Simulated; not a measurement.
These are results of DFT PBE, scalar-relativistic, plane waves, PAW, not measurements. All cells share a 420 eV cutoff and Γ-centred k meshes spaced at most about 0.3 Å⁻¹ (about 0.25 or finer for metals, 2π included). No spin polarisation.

All energies are static (0 K, no zero-point motion).

Compare these two cells of ScIn3Rh, each relaxed at this level.

A. Space group P6/mmm (No. 191), hexagonal, a = 5.736 Å, c = 4.852 Å. Around Sc lie 2 Rh at 2.43 Å; In has 2 Rh at 2.87 Å and 4 In at 2.87 Å; Rh is surrounded by 2 Sc at 2.43 Å and 6 In at 2.87 Å.

B. Space group Pm-3m (No. 221), cubic, a = 5.062 Å. Around Sc lie 12 In at 3.58 Å; around In lie 2 Rh at 2.53 Å, 4 Sc at 3.58 Å and 8 In at 3.58 Å; around Rh lie 6 In at 2.53 Å.

Problem. Which form is favoured at zero pressure, and by what margin per atom?

Solution. B is lower, by 35 meV/atom. A has space group P6/mmm (No. 191), 27.6 Å³/atom and no gap on its mesh; B has the antiperovskite type, space group Pm-3m (No. 221), 25.9 Å³/atom and no gap. Counting all near atoms (those within 1.25 times the shortest distance at each site; a plus sign parts nearer from farther groups), A has Sc 2, In 6, Rh 2+6 and B has Sc 12+8, In 2, Rh 6. The denser one is the lower, and pressure would at first widen the difference. Both come from invented guesses. Shaken at random and relaxed again, B falls into a cell with space group C2 (No. 5), 0.36 eV/atom lower and the lowest form computed, so it is a saddle point or a shallow minimum.

Cells without such a test can be saddle points. Some candidate types were left out of the draw beforehand, so a known form may be missing.
